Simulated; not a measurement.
Kick test of a cell of Al2VN3

The cell was found from a structure generator's guess, not taken from experiment.

All numbers below come from an electronic-structure code, DFT PBE, scalar-relativistic, plane waves, PAW. Plane waves to 420 eV, a k mesh through Γ of 12×12×6 on the computed 6-atom cell and Gaussian smearing (0.01 eV); no spin polarisation.

The cell below (6 atoms, space group P-6m2 (No. 187)) is relaxed within its symmetry.

```yaml
crystal:
  lattice:
    - [2.80906, 0.00000, 0.00000]
    - [-1.40453, 2.43271, 0.00000]
    - [0.00000, 0.00000, 7.76693]
  atoms:
    - { symbol: Al, position: [0.66667, 0.33333, 0.66620] }
    - { symbol: Al, position: [0.66667, 0.33333, 0.33380] }
    - { symbol: V, position: [0.66667, 0.33333, 0.00000] }
    - { symbol: N, position: [0.33333, 0.66667, 0.83089] }
    - { symbol: N, position: [0.33333, 0.66667, 0.16911] }
    - { symbol: N, position: [0.33333, 0.66667, 0.50000] }
```

For the test a repeat of it with 12 atoms (edges 2.81, 4.87, 7.77 Å) was strained at random (σ = 1.5 % a component), the atoms were moved at random (σ = 0.15 Å), and all was relaxed again on a coarse 8×4×4 mesh (in the run’s order of axes) with 0.20 eV smearing, with no symmetry imposed.

Trial moments died out on the coarse mesh, so the last step has no spin; another magnetic start might hold.

**Question.** Does it come back?

**Answer.** It doesn't return. The energy falls by 382 meV/atom on that mesh, the volume changes by -4.0 %, and the end has space group R3m (No. 160) at a loose tolerance. Relaxed again on a 12×12×12 mesh with 0.02 eV smearing, the new structure lies 382 meV/atom below the first (mesh in the axes of the run's cell; the cell below is made exact in the group named). Space group R3m (No. 160), trigonal, a = 2.837 Å, c = 21.929 Å. Al on its first site is surrounded by 6 N at 2.00–2.04 Å and 1 V at 2.52 Å; around Al on its second site lie 6 N at 1.99–2.04 Å, 9 Al at 2.84–2.87 Å and 3 V at 2.93 Å; around V lie 6 N at 2.09–2.10 Å, 1 Al at 2.52 Å, 6 V at 2.84 Å and 3 Al at 2.93 Å; N on its first site has 3 Al at 2.04 Å and 3 V at 2.09 Å; 2 more sites not described.

```cif
data_structure
_symmetry_space_group_name_H-M 'R3m:H'
_symmetry_Int_Tables_number 160
_cell_length_a 2.8369
_cell_length_b 2.8369
_cell_length_c 21.9285
_cell_angle_alpha 90.000
_cell_angle_beta 90.000
_cell_angle_gamma 120.000
_cell_volume 152.84
loop_
_atom_site_label
_atom_site_type_symbol
_atom_site_symmetry_multiplicity
_atom_site_Wyckoff_symbol
_atom_site_fract_x
_atom_site_fract_y
_atom_site_fract_z
_atom_site_occupancy
Al1 Al 3 a 0.33333 0.66667 0.16991 1
Al2 Al 3 a 0.66667 0.33333 0.27718 1
V1 V 3 a 0.33333 0.66667 0.05482 1
N1 N 3 a 0.66667 0.33333 0.11425 1
N2 N 3 a 0.33333 0.66667 0.32846 1
N3 N 3 a 0.00000 0.00000 0.22210 1
```

Wall times with 6 to 12 atoms in the input, where recorded: PBE single point (2 runs), 12 to 17 s each; PBE cell relaxation (3 runs), 42 s to 8.4 min each. They ran on one thread of Intel Xeon Platinum 8259CL (Skylake/Cascade Lake). Launch command: `dft run input.yaml --threads 1 --pin off --max-ram 2560MiB --backend cpu --events-out ev --progress --plain --runs-dir out`. The times give a sense of scale, and aren't a controlled comparison. The hosts were shared, and the program was a development build.
